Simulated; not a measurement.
# VPbO3: the cost of one run

All numbers are computed with the Python package of the program. Level of theory: DFT PBEsol, plane waves, PAW.

## 1. Starting point

The structure is tetragonal, space group P4mm (No. 99). Conventional cell: a = 3.800 Å, b = 3.800 Å, c = 4.670 Å, α = 90.00°, β = 90.00°, γ = 90.00°. V (site symmetry 4mm) has 5 O at 1.67 to 1.98 Å in its first shell of neighbours. Pb (site symmetry 4mm) has 4 O at 2.39 Å in its first shell of neighbours. Around O (site symmetry 2mm) lie 2 V at 1.98 Å and 2 Pb at 2.39 Å. O (site symmetry 4mm) is surrounded by 1 V at 1.67 Å.

The script holds or builds the structure itself.

## 2. The script

The input, eos_vpbo3.py:

```python
import warnings

import dft as az
import numpy as np
from pymatgen.analysis.eos import EOS

SETTINGS = {
    "xc": "pbesol",
    "filling": "fermi_dirac",
    "cutoff": 500,
    "mesh": (7, 7, 6),
}

vectors0 = np.array([
    [3.80005, 0.0, 0.0],
    [0.0, 3.80005, 0.0],
    [0.0, 0.0, 4.6703],
])
sites = [
    ("V", (0.0, 0.0, 0.0), 1.0),
    ("Pb", (0.5, 0.5, 0.5708), 0.0),
    ("O", (0.5, 0.0, 0.8806), 0.0),
    ("O", (0.0, 0.5, 0.8806), 0.0),
    ("O", (0.0, 0.0, 0.358), 0.0),
]


def on_lattice(cell):
    crystal = az.Crystal(lattice=az.Lattice.of(cell))
    for symbol, position, moment in sites:
        crystal = crystal.atom(symbol, position, moment=moment or None)
    return crystal

warnings.simplefilter("ignore", az.DeckWarning)

volumes, energies, pressures = [], [], []
for scale in np.linspace(0.9, 1.1, 9):
    cell = vectors0 * scale ** (1 / 3)
    calculation = on_lattice(cell).calculation()
    calculation = calculation.functional(SETTINGS["xc"]).pseudopotentials("paw")
    calculation = calculation.occupations(SETTINGS["filling"])
    calculation = calculation.spin("collinear").basis(SETTINGS["cutoff"])
    calculation = calculation.kpoints(*SETTINGS["mesh"])
    calculation = calculation.stress()
    summary = calculation.run(threads=1).report
    volumes.append(abs(np.linalg.det(cell)) / len(sites))
    energies.append(summary["free_energy_ev"] / len(sites))
    pressures.append(np.trace(summary["stress_gpa"]) / 3)
    print(f"V = {volumes[-1]:8.4f} A^3/atom  F = {energies[-1]:.5f} eV/atom  P = {pressures[-1]:8.3f} GPa")

for form in ["pourier_tarantola", "birch_murnaghan", "vinet"]:
    fit = EOS(eos_name=form).fit(volumes, energies)
    print(f"{form:18s} V0 {fit.v0:8.4f} A^3/atom  B0 {fit.b0_GPa:7.1f} GPa  B1 {fit.b1:5.2f}")
```

## 3. What the engine is handed

The engine receives this input (first run):

```yaml
crystal:
  lattice:
    - [3.668907935970623, 0.0, 0.0]
    - [0.0, 3.668907935970623, 0.0]
    - [0.0, 0.0, 4.5091250729236725]
  atoms:
    - { symbol: V, position: [0.0, 0.0, 0.0], spin: 1.0 }
    - { symbol: Pb, position: [0.5, 0.5, 0.5708] }
    - { symbol: O, position: [0.5, 0.0, 0.8806] }
    - { symbol: O, position: [0.0, 0.5, 0.8806] }
    - { symbol: O, position: [0.0, 0.0, 0.358] }
basis:
  ecutwfc: 500.0
kpoints:
  mp_grid:
    grid: [7, 7, 6]
hamiltonian:
  xc: pbesol
  pseudopotentials:
    kind: paw
magnetization:
  spin_polarized: true
scf:
  occupations:
    method: fermi_dirac
output:
  stress: true
```

## 4. Launch

Run with:

```
python eos_vpbo3.py
```

Q: Estimate wall time and peak memory on 1 thread of Arm Neoverse V1, shared host.

About 4.8 min, with a peak of 0.61 GiB.
